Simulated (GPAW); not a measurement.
Runs of GPAW 26.7.0 on CrN. It takes space group Pm-3m (No. 221, cubic). The conventional cell has a = 2.606 Å, b = 2.606 Å, c = 2.606 Å, α = 90.00°, β = 90.00°, γ = 90.00°. Cr (site symmetry m-3m) has 8 N at 2.26 Å as nearest neighbours. N (site symmetry m-3m) has 8 Cr at 2.26 Å as nearest neighbours. The cell comes from a database or a generator and needn't be the stable form of this composition.

```tsv
task	level	potentials or basis	spin	U	fixed moment (μB)	cell	k mesh	cutoff (eV)	smearing	lines	response ecut	response k mesh	response bands	sites	gap on the mesh (eV)	pressure (GPa)	moment (μB)
single point	PBEsol+U	PAW data sets generated in the run's folder for this functional, pw	collinear, random start	Cr d U = 4 eV	-	Pm-3m, 8.85 Å³/atom	7 × 7 × 7	800	gaussian 0.05 eV	-	-	-	-	-	none	15.8	3.03
magnons	LDA	the program's PAW data sets (release 1.2.1) made for this functional, pw	collinear, ferromagnetic start	-	-	Pm-3m, 8.32 Å³/atom	8 × 8 × 8	550	fermi-dirac 0.05 eV	2	150 eV	10 × 10 × 10	24	[0]	none	-	(a)
single point	PBEsol+U	PAW data sets generated in the run's folder for this functional, pw	collinear, random start	Cr d U = 2 eV	-	Pm-3m, 8.85 Å³/atom	7 × 7 × 7	800	gaussian 0.05 eV	-	-	-	-	-	none	8.1	2.99
single point	PBEsol+U	PAW data sets generated in the run's folder for this functional, pw	collinear, ferromagnetic start	Cr d U = 4 eV	-	Pm-3m, 8.85 Å³/atom	7 × 7 × 7	800	gaussian 0.05 eV	-	-	-	-	-	none	15.8	3.03
single point	r2SCAN+U	GPAW PAW data sets (gpaw-data 1.2.1), pw	collinear, ferromagnetic start	Cr d U = 3 eV	4.0	Pm-3m, 8.85 Å³/atom	7 × 7 × 7	800	gaussian 0.05 eV	-	-	-	-	-	-	34.1	4.00
```

Question: Fill in the values left out.

Answer: (a) 0.83.

Caveats: a cell with one magnetic atom can't hold antiferromagnetic order, which such compounds often take; the number of bands moves the energies at small q by some ten meV (some runs); the exchange constants hang on this mesh and on the site radius (some runs); magnon energies are noisy on this mesh (some runs); the moment fell far below its start of 4 μB, so a state of higher moment may lie lower in energy (some runs); the pressure on the cell as given is tens of GPa (some runs); the PAW data sets were made with another functional, which shifts forces and pressure a little (some runs).

A gap of «none» marks a metal or a gap under the smearing width.

Time and hardware: 5 timed runs behind this (inputs of 2 atoms) took 14 s to 1.7 min of wall time each (median 16 s), on one thread of Arm Neoverse V2. Among them: PBEsol+U single point (3 runs), 14 to 16 s each; r2SCAN+U single point, 35 s. Each time covers all that its run computed. The hosts were shared, so the times are rough.
